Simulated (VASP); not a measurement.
# BaO in VASP: relaxation of the atoms with PBEsol

Aim: the relaxation of the atoms of BaO with PBEsol.

All numbers are computed with VASP 6.6.1; they aren't measurements. Logs are shortened: lines on timing, memory, paths and dates and some standing lists are left out, and cuts for length are marked.

## Step 1: The structure

The cell holds a slab with vacuum, 12 atoms: a = 3.912 Å, b = 3.912 Å, c = 27.830 Å, α = 90.00°, β = 90.00°, γ = 90.00°.

The cell was built by a generator and needn't be a form met in nature.

## Step 2: Relaxation of the atoms, PBEsol

The input, INCAR:

```
PREC = Accurate
ENCUT = 520
EDIFF = 1E-6
ISMEAR = 0
SIGMA = 0.03
LREAL = False
LASPH = True
NELM = 120
ALGO = Fast
ISIF = 2
LWAVE = False
LCHARG = False
LDIPOL = True
IDIPOL = 3
DIPOL = 0.5 0.5 0.500
GGA = PS
IBRION = 2
NSW = 90
EDIFFG = -0.01
KPAR = 4
```

The input, KPOINTS:

```
regular mesh
0
Gamma
  7 7 1
```

The input, POSCAR:

```
BaO
1.0
    3.9117288200      0.0000000000      0.0000000000
    0.0000000000      3.9117288200      0.0000000000
    0.0000000000      0.0000000000     27.8300500000
Ba O
6 6
Direct
    0.0000000000      0.0000000000      0.2515266800
    0.5000000000      0.5000000000      0.3509160100
    1.0000000000      1.0000000000      0.4503053400
    0.5000000000      0.5000000000      0.5496946600
    1.0000000000      1.0000000000      0.6490839900
    0.5000000000      0.5000000000      0.7484733200
    0.5000000000      0.5000000000      0.2515266800
    0.0000000000      1.0000000000      0.3509160100
    0.5000000000      0.5000000000      0.4503053400
    0.0000000000      1.0000000000      0.5496946600
    0.5000000000      0.5000000000      0.6490839900
    0.0000000000      1.0000000000      0.7484733200
```

Potentials or basis: VASP PAW PBE potentials, release 64 (Ba_sv, O).

Command:

```bash
cat potpaw_PBE.64/Ba_sv/POTCAR potpaw_PBE.64/O/POTCAR > POTCAR
mpirun -np 4 vasp_std > vasp.out
```

OUTCAR:

```text
PREC = Accurate
   ENCUT = 520
   EDIFF = 1E-6
   ISMEAR = 0
   LREAL = False
   LASPH = True
   NELM = 120
   ISIF = 2
   GGA = PS
   IBRION = 2
   NSW = 90
   EDIFFG = -0.01

 ion  position               nearest neighbor table
   1  0.000  0.000  0.252-   7 2.77   7 2.77   7 2.77   7 2.77   8 2.77   2 3.91   2 3.91   2 3.91
                             2 3.91
   2  0.500  0.500  0.351-   8 2.77   8 2.77   8 2.77   8 2.77   9 2.77   7 2.77   3 3.91   3 3.91
                             1 3.91   3 3.91   1 3.91   1 3.91   3 3.91   1 3.91
   3  0.000  0.000  0.450-  10 2.77   9 2.77   9 2.77   9 2.77   9 2.77   8 2.77   4 3.91   4 3.91
                             4 3.91   4 3.91   2 3.91   2 3.91   2 3.91   2 3.91
   4  0.500  0.500  0.550-   9 2.77  10 2.77  10 2.77  10 2.77  10 2.77  11 2.77   3 3.91   3 3.91
                             3 3.91   3 3.91   5 3.91   5 3.91   5 3.91   5 3.91
   5  0.000  0.000  0.649-  11 2.77  11 2.77  11 2.77  11 2.77  12 2.77  10 2.77   6 3.91   6 3.91
                             4 3.91   6 3.91   4 3.91   4 3.91   6 3.91   4 3.91
   6  0.500  0.500  0.748-  12 2.77  12 2.77  12 2.77  12 2.77  11 2.77   5 3.91   5 3.91   5 3.91
                             5 3.91
   7  0.500  0.500  0.252-   1 2.77   1 2.77   1 2.77   1 2.77   2 2.77
   8  0.000  0.000  0.351-   2 2.77   2 2.77   2 2.77   2 2.77   3 2.77   1 2.77
   9  0.500  0.500  0.450-   4 2.77   3 2.77   3 2.77   3 2.77   3 2.77   2 2.77
  10  0.000  0.000  0.550-   3 2.77   4 2.77   4 2.77   4 2.77   4 2.77   5 2.77
  11  0.500  0.500  0.649-   5 2.77   5 2.77   5 2.77   5 2.77   6 2.77   4 2.77
  12  0.000  0.000  0.748-   6 2.77   6 2.77   6 2.77   6 2.77   5 2.77

  LATTYP: Found a simple tetragonal cell.
 ALAT       =     3.9117288200
 C/A-ratio  =     7.1145141396

  Lattice vectors:

 A1 = (   3.9117288200,   0.0000000000,   0.0000000000)
 A2 = (   0.0000000000,   3.9117288200,   0.0000000000)
 A3 = (   0.0000000000,   0.0000000000,  27.8300500000)

Analysis of symmetry for initial positions (statically):
=====================================================================
 Subroutine PRICEL returns:
 Original cell was already a primitive cell.

 Routine SETGRP: Setting up the symmetry group for a
 simple tetragonal supercell.

 Subroutine GETGRP returns: Found 16 space group operations
 (whereof  8 operations were pure point group operations)
 out of a pool of 16 trial point group operations.

The static configuration has the point symmetry C_4v.
 The point group associated with its full space group is D_4h.

Analysis of symmetry for dynamics (positions and initial velocities):
=====================================================================
 Subroutine PRICEL returns:
 Original cell was already a primitive cell.

 Routine SETGRP: Setting up the symmetry group for a
 simple tetragonal supercell.

 Subroutine GETGRP returns: Found 16 space group operations
 (whereof  8 operations were pure point group operations)
 out of a pool of 16 trial point group operations.

[... 248 lines left out ...]
--------------------------------------- Ionic step        3  -------------------------------------------

 number of electron      96.0000012 magnetization

 E-fermi :   0.0929     XC(G=0):  -6.3705

 val. band max:       -0.0986283296   @ k =   0.4286   0.4286   0.0000
 cond. band min:       1.7688358086   @ k =   0.0000   0.0000   0.0000
 fundamental gap:      1.8674641381
 Fermi energy:         0.0928561850

 k-point     1 :       0.0000    0.0000    0.0000
  band No.  band energies     occupation
      1     -26.3861      2.00000
      2     -26.3861      2.00000
      3     -25.8412      2.00000
      4     -25.7017      2.00000
      5     -25.5563      2.00000
      6     -25.5285      2.00000
[... 628 lines left out ...]
  FREE ENERGIE OF THE ION-ELECTRON SYSTEM (eV)
  ---------------------------------------------------
  free  energy   TOTEN  =       -73.6435614101 eV

  energy  without entropy=      -73.6435614101  energy(sigma->0) =      -73.64356141

[... ionic steps 4 to 18 ...]

--------------------------------------- Ionic step       19  -------------------------------------------

 number of electron      96.0000010 magnetization

------------------------ aborting loop because EDIFF is reached ----------------------------------------
[... 35 lines left out ...]
  FREE ENERGIE OF THE ION-ELECTRON SYSTEM (eV)
  ---------------------------------------------------
  free  energy   TOTEN  =       -73.7005389241 eV

  energy  without entropy=      -73.7005389241  energy(sigma->0) =      -73.70053892

 dipolmoment           0.000000      0.000000      0.000000 electrons x Angstroem

--------------------------------------- Ionic step       20  -------------------------------------------

 number of electron      96.0000013 magnetization

------------------------ aborting loop because EDIFF is reached ----------------------------------------
[... 41 lines left out ...]
--------------------------------------- Ionic step       21  -------------------------------------------

 number of electron      96.0000013 magnetization

 dipolmoment           0.000000      0.000000     -0.000000 electrons x Angstroem

 Free energy of the ion-electron system (eV)
  ---------------------------------------------------
  ext. energy  EPLUGINS =         0.00000000
  ---------------------------------------------------
  free energy    TOTEN  =       -73.70059520 eV

  energy without entropy =      -73.70059520  energy(sigma->0) =      -73.70059520

 E-fermi :  -0.1167     XC(G=0):  -6.3313

 val. band max:       -0.2958092947   @ k =   0.4286   0.4286   0.0000
 cond. band min:       1.6966531351   @ k =   0.0000   0.0000   0.0000
 fundamental gap:      1.9924624298
 Fermi energy:        -0.1166934200

 k-point     1 :       0.0000    0.0000    0.0000
  band No.  band energies     occupation
      1     -26.1870      2.00000
      2     -26.1843      2.00000
      3     -26.1069      2.00000
      4     -25.9506      2.00000
      5     -25.7379      2.00000
      6     -25.7243      2.00000
[... 589 lines left out ...]
     56       4.5342      0.00000
     57       5.2057      0.00000

------------------------ aborting loop because EDIFF is reached ----------------------------------------

 vacuum level on the upper side and lower side of the slab       (xc-potential included)        -0.154        -0.154

  FORCE on cell =-STRESS in cart. coord.  units (eV):
  Direction    XX          YY          ZZ          XY          YZ          ZX
  --------------------------------------------------------------------------------------
  -------------------------------------------------------------------------------------
  Total       -2.6847608     -2.6847608     -0.1351183      0.0000000      0.0000000     -0.0000000
  in kB      -10.1010081    -10.1010081     -0.5083624      0.0000000      0.0000000     -0.0000000
  external PRESSURE =      -6.9034596 kB  Pullay stress =       0.0000000 kB
[... 27 lines left out ...]
  FREE ENERGIE OF THE ION-ELECTRON SYSTEM (eV)
  ---------------------------------------------------
  free  energy   TOTEN  =       -73.7005952018 eV

  energy  without entropy=      -73.7005952018  energy(sigma->0) =      -73.70059520

 reached required accuracy - stopping structural energy minimisation

 vacuum level on the upper side and lower side of the slab         2.726         2.726
```

Wall time 13 min (4 MPI ranks of AMD EPYC 9R45 (Zen 5), shared host); peak memory 0.59 GiB.

What came out:

* Free energy: -73.7006 eV
* Energy gained by relaxing: 11.8 meV/atom
* Ionic steps: 21
* Largest force after relaxing: 0.009 eV/Å
* Band gap on the k mesh: 1.99 eV, indirect (least direct gap 2.07 eV)

Forces on the atoms (eV/Å):
```
Ba   0.000  0.000 -0.005
Ba   0.000  0.000 -0.008
Ba   0.000  0.000  0.000
Ba   0.000  0.000  0.000
Ba   0.000  0.000  0.008
Ba   0.000  0.000  0.005
O    0.000  0.000  0.004
O    0.000  0.000  0.009
O    0.000  0.000 -0.003
O    0.000  0.000  0.003
O    0.000  0.000 -0.009
O    0.000  0.000 -0.004
```

Step by step:
```tsv
step	energy change (eV)	largest force (eV/Å)	pressure (GPa)
1	0.0000	0.5970	-1.00
2	-0.0415	0.4378	-1.01
3	-0.0847	0.3802	-1.03
4	-0.1146	0.2945	-0.97
5	-0.1275	0.2248	-0.88
6	-0.1387	0.0842	-0.77
7	-0.1390	0.0696	-0.75
8	-0.1403	0.0418	-0.75
9	-0.1406	0.0736	-0.75
10	-0.1413	0.0249	-0.75
11	-0.1413	0.0174	-0.76
12	-0.1413	0.0177	-0.76
13	-0.1414	0.0160	-0.75
14	-0.1415	0.0170	-0.75
15	-0.1415	0.0112	-0.74
16	-0.1416	0.0129	-0.73
17	-0.1416	0.0107	-0.72
18	-0.1416	0.0133	-0.71
19	-0.1417	0.0131	-0.70
20	-0.1417	0.0105	-0.69
21	-0.1417	0.0093	-0.69
```

Final structure:
```
CELL_PARAMETERS angstrom
3.91173 0.00000 0.00000
0.00000 3.91173 0.00000
0.00000 0.00000 27.83005
ATOMIC_POSITIONS crystal
Ba 0.00000 0.00000 0.25215
Ba 0.50000 0.50000 0.35028
Ba 0.00000 0.00000 0.45035
Ba 0.50000 0.50000 0.54965
Ba 0.00000 0.00000 0.64972
Ba 0.50000 0.50000 0.74785
O 0.50000 0.50000 0.25753
O 0.00000 0.00000 0.34639
O 0.50000 0.50000 0.45291
O 0.00000 0.00000 0.54709
O 0.50000 0.50000 0.65361
O 0.00000 0.00000 0.74247
```

Levels at points of the mesh, in eV from the valence-band top:
```csv
k point,band 45,band 46,band 47,band 48,band 49,band 50,band 51,band 52
"(0.00, 0.00, 0.00)",-0.08,-0.08,-0.08,-0.08,1.99,2.26,2.31,2.38
```

Caveat: the PAW data sets were made with another functional, which shifts forces and pressure a little; spin-orbit coupling is left out, which moves the levels of the heavy elements. As with any semilocal functional, this PBEsol gap is likely too small.
